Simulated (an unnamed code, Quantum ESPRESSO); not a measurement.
# Rh chain with one Pt atom in line: ballistic transmission, part 2 of 4

Aim: the zero-bias transmission with pwcond for this junction: Rh chain with one Pt atom in line.

Quantum ESPRESSO 7.5; plane-wave DFT, PBE, GBRV ultrasoft pseudopotentials; cross-check by the unnamed code with PAW datasets.

So far. Step 2 (SCF with pw.x): The run needed 27 iterations to bring the estimated error under 1e-07 Ry; the largest force on any atom, held or free, is 0.53 eV/Å.

## Step 3: Transmission with pwcond.x

Level of this step: transmission by pwcond, lead and junction from one cell; plane-wave DFT, PBE, GBRV ultrasoft pseudopotentials (Quantum ESPRESSO).

prefixt takes both regions from one run: the lead from 0 to bdl, the scattering region from bdl to bds (units of alat). ikind = 1 puts the same lead on both sides. The program's T_tot counts both spins in a run without spin; the tables below give T per spin.

cond.in

```
&inputcond
  outdir = './out'
  prefixt = 'scf'
  tran_file = 'cond.dat'
  bdl = 0.6133333333
  bds = 4.6133333333
  ikind = 1
  ewind = 4.0
  epsproj = 1e-05
  nz1 = 7
  energy0 = 2.0
  denergy = -0.1
/
1
  0.00000000 0.00000000 1.00000000
41
```

Started as:

```
$ OMP_NUM_THREADS=1 mpirun -n 4 pwcond.x -in cond.in > cond.out
```

What it wrote:

```text
[banner, memory and clock lines left out]
Program PWCOND v.7.5 starts

          URL

     ./out/scf.save/

     IMPORTANT: XC functional enforced from input :
     Exchange-correlation= PBE
                           (   1   4   3   4   0   0   0)
     Any further DFT definition will be discarded
     Please, verify this is what you really want

     negative rho (up, down):  9.160E-01 0.000E+00
     Reading collected, re-writing distributed wavefunctions

===== INPUT FILE containing all the regions =====

     GEOMETRY:

     lattice parameter (alat)  =      14.1729  a.u.
     the volume                =   13133.9460 (a.u.)^3
     the cross section         =     200.8724 (a.u.)^2
     l of the unit cell        =       4.6133 (alat)
     number of atoms/cell      =           15
     number of atomic types    =            2

     crystal axes: (cart. coord. in units of alat)
               a(1) = (  1.0000  0.0000  0.0000 )
               a(2) = (  0.0000  1.0000  0.0000 )
               a(3) = (  0.0000  0.0000  4.6133 )

   Cartesian axes

     site n.     atom                  positions (alat units)
          1        Rh     tau(  1)=(  0.5000  0.5000  4.6133  )
          2        Rh     tau(  2)=(  0.5000  0.5000  0.3067  )
          3        Rh     tau(  3)=(  0.5000  0.5000  0.6133  )
          4        Rh     tau(  4)=(  0.5000  0.5000  0.9200  )
          5        Rh     tau(  5)=(  0.5000  0.5000  1.2267  )
          6        Rh     tau(  6)=(  0.5000  0.5000  1.5333  )
          7        Rh     tau(  7)=(  0.5000  0.5000  1.8400  )
          8        Pt     tau(  8)=(  0.5000  0.5000  2.1533  )
          9        Rh     tau(  9)=(  0.5000  0.5000  2.4667  )
         10        Rh     tau( 10)=(  0.5000  0.5000  2.7733  )
         11        Rh     tau( 11)=(  0.5000  0.5000  3.0800  )
         12        Rh     tau( 12)=(  0.5000  0.5000  3.3867  )
         13        Rh     tau( 13)=(  0.5000  0.5000  3.6933  )
         14        Rh     tau( 14)=(  0.5000  0.5000  4.0000  )
         15        Rh     tau( 15)=(  0.5000  0.5000  4.3067  )

     nr1s                      =           54
     nr2s                      =           54
     nr3s                      =          243
     nr1sx                     =           54
     nr2sx                     =           54
     nr3sx                     =          243
     nr1                       =           60
     nr2                       =           60
     nr3                       =          288
     nr1x                      =           60
     nr2x                      =           60
     nr3x                      =          288

 _______________________________
  Radii of nonlocal spheres:

     type       ibeta     ang. mom.          radius (alat units)
       Rh         1         0                    0.1782
       Rh         2         0                    0.1782
       Rh         3         1                    0.1782
       Rh         4         1                    0.1782
       Rh         5         2                    0.1782
       Rh         6         2                    0.1782
       Rh         7         2                    0.1782
       Pt         1         0                    0.1753
       Pt         2         0                    0.1753
       Pt         3         1                    0.1753
       Pt         4         1                    0.1753
       Pt         5         2                    0.1753
       Pt         6         2                    0.1753
----- General information -----

--- T calc. with identical leads (ikind=1) ---

     nrx                       =           54
     nry                       =           54
     nz1                       =            7

     energy0               =         2.0E+00
     denergy               =        -1.0E-01
     nenergy               =         41
     ecut2d                =         3.4E+01
     ewind                 =         4.0E+00
     epsproj               =         1.0E-05

     number of k_|| points=    1
                       cryst. coord.
        k(    1) = (   0.0000000   0.0000000), wk =   1.0000000
----- Information about left/right lead -----

     nocros                   =           23
     noins                    =           23
     norb                     =           69
     norbf                    =          317
     nrz                      =           32

      iorb      type   ibeta   ang. mom.   m       position (alat)
        1        1       1        0        1   taunew(   1)=(  0.5000  0.5000  0.0000)
        2        1       2        0        1   taunew(   2)=(  0.5000  0.5000  0.0000)
        3        1       3        1        1   taunew(   3)=(  0.5000  0.5000  0.0000)
        4        1       3        1        2   taunew(   4)=(  0.5000  0.5000  0.0000)
        5        1       3        1        3   taunew(   5)=(  0.5000  0.5000  0.0000)
        6        1       4        1        1   taunew(   6)=(  0.5000  0.5000  0.0000)
        7        1       4        1        2   taunew(   7)=(  0.5000  0.5000  0.0000)
        8        1       4        1        3   taunew(   8)=(  0.5000  0.5000  0.0000)
        9        1       5        2        1   taunew(   9)=(  0.5000  0.5000  0.0000)
       10        1       5        2        2   taunew(  10)=(  0.5000  0.5000  0.0000)
       11        1       5        2        3   taunew(  11)=(  0.5000  0.5000  0.0000)
       12        1       5        2        4   taunew(  12)=(  0.5000  0.5000  0.0000)
       13        1       5        2        5   taunew(  13)=(  0.5000  0.5000  0.0000)
       14        1       6        2        1   taunew(  14)=(  0.5000  0.5000  0.0000)
       15        1       6        2        2   taunew(  15)=(  0.5000  0.5000  0.0000)
       16        1       6        2        3   taunew(  16)=(  0.5000  0.5000  0.0000)
       17        1       6        2        4   taunew(  17)=(  0.5000  0.5000  0.0000)
       18        1       6        2        5   taunew(  18)=(  0.5000  0.5000  0.0000)
       19        1       7        2        1   taunew(  19)=(  0.5000  0.5000  0.0000)
       20        1       7        2        2   taunew(  20)=(  0.5000  0.5000  0.0000)
       21        1       7        2        3   taunew(  21)=(  0.5000  0.5000  0.0000)
       22        1       7        2        4   taunew(  22)=(  0.5000  0.5000  0.0000)
       23        1       7        2        5   taunew(  23)=(  0.5000  0.5000  0.0000)
       24        1       1        0        1   taunew(  24)=(  0.5000  0.5000  0.3067)
       25        1       2        0        1   taunew(  25)=(  0.5000  0.5000  0.3067)
       26        1       3        1        1   taunew(  26)=(  0.5000  0.5000  0.3067)
[...]
305        1       5        2        3   taunew( 305)=(  0.5000  0.5000  4.0000)
      306        1       5        2        4   taunew( 306)=(  0.5000  0.5000  4.0000)
      307        1       5        2        5   taunew( 307)=(  0.5000  0.5000  4.0000)
      308        1       6        2        1   taunew( 308)=(  0.5000  0.5000  4.0000)
      309        1       6        2        2   taunew( 309)=(  0.5000  0.5000  4.0000)
      310        1       6        2        3   taunew( 310)=(  0.5000  0.5000  4.0000)
      311        1       6        2        4   taunew( 311)=(  0.5000  0.5000  4.0000)
      312        1       6        2        5   taunew( 312)=(  0.5000  0.5000  4.0000)
      313        1       7        2        1   taunew( 313)=(  0.5000  0.5000  4.0000)
      314        1       7        2        2   taunew( 314)=(  0.5000  0.5000  4.0000)
      315        1       7        2        3   taunew( 315)=(  0.5000  0.5000  4.0000)
      316        1       7        2        4   taunew( 316)=(  0.5000  0.5000  4.0000)
      317        1       7        2        5   taunew( 317)=(  0.5000  0.5000  4.0000)
 ngper, shell number =          545          70
 ngper, n2d =          545         165
---  E-Ef =    2.0000000  k =    0.0000000   0.0000000
---  ie =          1  ik =          1
 Nchannels of the left tip =            1
 Right moving states:
   k1(2pi/a)   k2(2pi/a)   E-Ef (eV)
  -0.3562320  -0.0000141   2.0000000
 Left moving states:
   k1(2pi/a)   k2(2pi/a)   E-Ef (eV)
   0.3562320  -0.0000141   2.0000000

 to transmit
 Band j to band i transmissions and reflections:
    j         i     |T_ij|^2    |R_ij|^2

    1 -->     1     0.95458     0.04542
   Total T_j, R_j =    0.95458  0.04542

E-Ef(ev), T(x2 spins) =    2.0000000   1.9091535
---  E-Ef =    1.9000000  k =    0.0000000   0.0000000
---  ie =          2  ik =          1
 Nchannels of the left tip =            1
 Right moving states:
   k1(2pi/a)   k2(2pi/a)   E-Ef (eV)
  -0.3652543  -0.0000148   1.9000000
 Left moving states:
   k1(2pi/a)   k2(2pi/a)   E-Ef (eV)
   0.3652543  -0.0000148   1.9000000

 to transmit
 Band j to band i transmissions and reflections:
    j         i     |T_ij|^2    |R_ij|^2

    1 -->     1     0.94720     0.05280
   Total T_j, R_j =    0.94720  0.05280

E-Ef(ev), T(x2 spins) =    1.9000000   1.8944074
---  E-Ef =    1.8000000  k =    0.0000000   0.0000000
---  ie =          3  ik =          1
 Nchannels of the left tip =            1
 Right moving states:
   k1(2pi/a)   k2(2pi/a)   E-Ef (eV)
  -0.3744974  -0.0000155   1.8000000
 Left moving states:
   k1(2pi/a)   k2(2pi/a)   E-Ef (eV)
   0.3744974  -0.0000155   1.8000000

 to transmit
 Band j to band i transmissions and reflections:
    j         i     |T_ij|^2    |R_ij|^2

    1 -->     1     0.93915     0.06085
   Total T_j, R_j =    0.93915  0.06085

E-Ef(ev), T(x2 spins) =    1.8000000   1.8783038
[... further energies and points left out ...]
---  E-Ef =   -1.8000000  k =    0.0000000   0.0000000
---  ie =         39  ik =          1
 Nchannels of the left tip =            3
 Right moving states:
   k1(2pi/a)   k2(2pi/a)   E-Ef (eV)
  -0.4842125   0.0000153  -1.8000000
  -0.4988184   0.0000126  -1.8000000
  -0.4988184   0.0000126  -1.8000000
 Left moving states:
   k1(2pi/a)   k2(2pi/a)   E-Ef (eV)
   0.4842125   0.0000153  -1.8000000
   0.4988184   0.0000126  -1.8000000
   0.4988184   0.0000126  -1.8000000

 to transmit
 Band j to band i transmissions and reflections:
    j         i     |T_ij|^2    |R_ij|^2

    1 -->     1     0.98380     0.01620
    1 -->     2     0.00000     0.00000
    1 -->     3     0.00000     0.00000
   Total T_j, R_j =    0.98380  0.01620

    2 -->     1     0.00000     0.00000
    2 -->     2     0.47830     0.09592
    2 -->     3     0.00000     0.42578
   Total T_j, R_j =    0.47830  0.52170

    3 -->     1     0.00000     0.00000
    3 -->     2     0.00000     0.42578
    3 -->     3     0.47830     0.09592
   Total T_j, R_j =    0.47830  0.52170

E-Ef(ev), T(x2 spins) =   -1.8000000   3.8807838
---  E-Ef =   -1.9000000  k =    0.0000000   0.0000000
---  ie =         40  ik =          1
 Nchannels of the left tip =            3
 Right moving states:
   k1(2pi/a)   k2(2pi/a)   E-Ef (eV)
   0.4866533   0.0000126  -1.9000000
   0.4866533   0.0000126  -1.9000000
  -0.4933439   0.0000150  -1.9000000
 Left moving states:
   k1(2pi/a)   k2(2pi/a)   E-Ef (eV)
  -0.4866533   0.0000126  -1.9000000
  -0.4866533   0.0000126  -1.9000000
   0.4933439   0.0000150  -1.9000000

 to transmit
 Band j to band i transmissions and reflections:
    j         i     |T_ij|^2    |R_ij|^2

    1 -->     1     0.91575     0.06408
    1 -->     2     0.00000     0.02017
    1 -->     3     0.00000     0.00000
   Total T_j, R_j =    0.91575  0.08425

    2 -->     1     0.00000     0.02017
    2 -->     2     0.91575     0.06408
    2 -->     3     0.00000     0.00000
   Total T_j, R_j =    0.91575  0.08425

    3 -->     1     0.00000     0.00000
    3 -->     2     0.00000     0.00000
    3 -->     3     0.97828     0.02172
   Total T_j, R_j =    0.97828  0.02172

E-Ef(ev), T(x2 spins) =   -1.9000000   5.6195639
---  E-Ef =   -2.0000000  k =    0.0000000   0.0000000
---  ie =         41  ik =          1
 Nchannels of the left tip =            3
 Right moving states:
   k1(2pi/a)   k2(2pi/a)   E-Ef (eV)
   0.4711303   0.0000125  -2.0000000
   0.4711303   0.0000125  -2.0000000
   0.4977375   0.0000147  -2.0000000
 Left moving states:
   k1(2pi/a)   k2(2pi/a)   E-Ef (eV)
  -0.4711303   0.0000125  -2.0000000
  -0.4711303   0.0000125  -2.0000000
  -0.4977375   0.0000147  -2.0000000

 to transmit
 Band j to band i transmissions and reflections:
    j         i     |T_ij|^2    |R_ij|^2

    1 -->     1     0.93840     0.04377
    1 -->     2     0.00000     0.01782
    1 -->     3     0.00000     0.00000
   Total T_j, R_j =    0.93840  0.06160

    2 -->     1     0.00000     0.01782
    2 -->     2     0.93840     0.04377
    2 -->     3     0.00000     0.00000
   Total T_j, R_j =    0.93840  0.06160

    3 -->     1     0.00000     0.00000
    3 -->     2     0.00000     0.00000
    3 -->     3     0.87541     0.12459
   Total T_j, R_j =    0.87541  0.12459

E-Ef(ev), T(x2 spins) =   -2.0000000   5.5044268
   T_tot     2.00000      0.19092E+01
   T_tot     1.90000      0.18944E+01
   T_tot     1.80000      0.18783E+01
   T_tot     1.70000      0.18611E+01
   T_tot     1.60000      0.18433E+01
   T_tot     1.50000      0.18254E+01
   T_tot     1.40000      0.18078E+01
   T_tot     1.30000      0.17916E+01
   T_tot     1.20000      0.17789E+01
   T_tot     1.10000      0.53341E+01
   T_tot     1.00000      0.55367E+01
   T_tot     0.90000      0.63957E+01
   T_tot     0.80000      0.66717E+01
   T_tot     0.70000      0.55108E+01
   T_tot     0.60000      0.67764E+01
   T_tot     0.50000      0.68524E+01
   T_tot     0.40000      0.69253E+01
   T_tot     0.30000      0.70037E+01
   T_tot     0.20000      0.70716E+01
   T_tot     0.10000      0.71026E+01
   T_tot    -0.00000      0.70752E+01
   T_tot    -0.10000      0.99347E+01
   T_tot    -0.20000      0.92587E+01
   T_tot    -0.30000      0.84664E+01
   T_tot    -0.40000      0.83956E+01
   T_tot    -0.50000      0.87568E+01
   T_tot    -0.60000      0.80483E+01
   T_tot    -0.70000      0.77514E+01
   T_tot    -0.80000      0.81262E+01
   T_tot    -0.90000      0.71035E+01
   T_tot    -1.00000      0.68181E+01
   T_tot    -1.10000      0.67059E+01
   T_tot    -1.20000      0.57653E+01
   T_tot    -1.30000      0.57575E+01
   T_tot    -1.40000      0.57454E+01
   T_tot    -1.50000      0.57327E+01
   T_tot    -1.60000      0.57254E+01
   T_tot    -1.70000      0.57289E+01
   T_tot    -1.80000      0.38808E+01
   T_tot    -1.90000      0.56196E+01
   T_tot    -2.00000      0.55044E+01

Note: The following floating-point exceptions are signalling: IEEE_UNDERFLOW_FLAG
Note: The following floating-point exceptions are signalling: IEEE_UNDERFLOW_FLAG
Note: The following floating-point exceptions are signalling: IEEE_UNDERFLOW_FLAG
Note: The following floating-point exceptions are signalling: IEEE_UNDERFLOW_FLAG
```

Hardware: 4 MPI ranks of Arm Neoverse V2, shared host.

Read from the output:

| Item | Value |
| --- | --- |
| lead channels at the Fermi level, one spin | 4 |
| transmission at the Fermi level, one spin | 3.538 |
| conductance | 3.538 G₀ |

Per spin. Table of open channels by energy, zero at the Fermi level:

energy (eV), open channels and a bar from the least value:
```
    -2.00       3.00 ############
    -1.90       3.00 ############
    -1.70       3.00 ############
    -1.60       3.00 ############
    -1.40       3.00 ############
    -1.30       3.00 ############
    -1.20       3.00 ############
    -1.00       5.00 ########################
    -0.90       5.00 ########################
    -0.80       6.00 ##############################
    -0.60       6.00 ##############################
    -0.50       6.00 ##############################
    -0.30       6.00 ##############################
    -0.20       6.00 ##############################
    -0.10       6.00 ##############################
     0.00       4.00 ##################
     0.10       4.00 ##################
     0.20       4.00 ##################
     0.30       4.00 ##################
     0.50       4.00 ##################
     0.60       4.00 ##################
     0.80       4.00 ##################
     0.90       4.00 ##################
     1.00       3.00 ############
     1.20       1.00 
     1.30       1.00 
     1.40       1.00 
     1.60       1.00 
     1.70       1.00 
     1.90       1.00 
     2.00       1.00
```

Per spin. Table of transmission by energy, zero at the Fermi level:

energy (eV), transmission and a bar from the least value:
```
    -2.00       2.75 ##############
    -1.80       1.94 ########
    -1.60       2.86 ###############
    -1.40       2.87 ###############
    -1.20       2.88 ###############
    -1.00       3.41 ###################
    -0.90       3.55 ####################
    -0.70       3.88 ######################
    -0.50       4.38 ##########################
    -0.30       4.23 #########################
    -0.10       4.97 ##############################
     0.00       3.54 ###################
     0.10       3.55 ####################
     0.30       3.50 ###################
     0.50       3.43 ###################
     0.70       2.76 ##############
     0.80       3.34 ##################
     0.90       3.20 #################
     1.00       2.77 ##############
     1.20       0.89 
     1.40       0.90 
     1.60       0.92 
     1.80       0.94 
     2.00       0.95
```

Routines nest. By routine:

```csv
routine,calls
PWCOND,1
scatter_forw,82
compbs,41
compbs_2,41
local,1
init,1
poten,1
```

The run is unpolarised; a magnetic state was not tried, may lie lower and would change T.

At no point does T exceed the number of channels. That doesn't clear the run: at some energies its lead has fewer channels than the second code's.

(Continued in part 3 of 4.)

[Logs are printed without paths, hosts, clocks, repeated set-up lines and the standing remarks that a program may print on its own settings, such as how far it seeks lower states.]

[Hosts, paths, dates, database ids (printed as entryN), source tags and the programs' standing remarks are cut or masked in the printed files.]

[Maps of the electrostatic potential energy from the unnamed code leave out the sawtooth potential of an applied field or a dipole correction, so their vacuum need not be flat; planar profiles and work functions include it.]
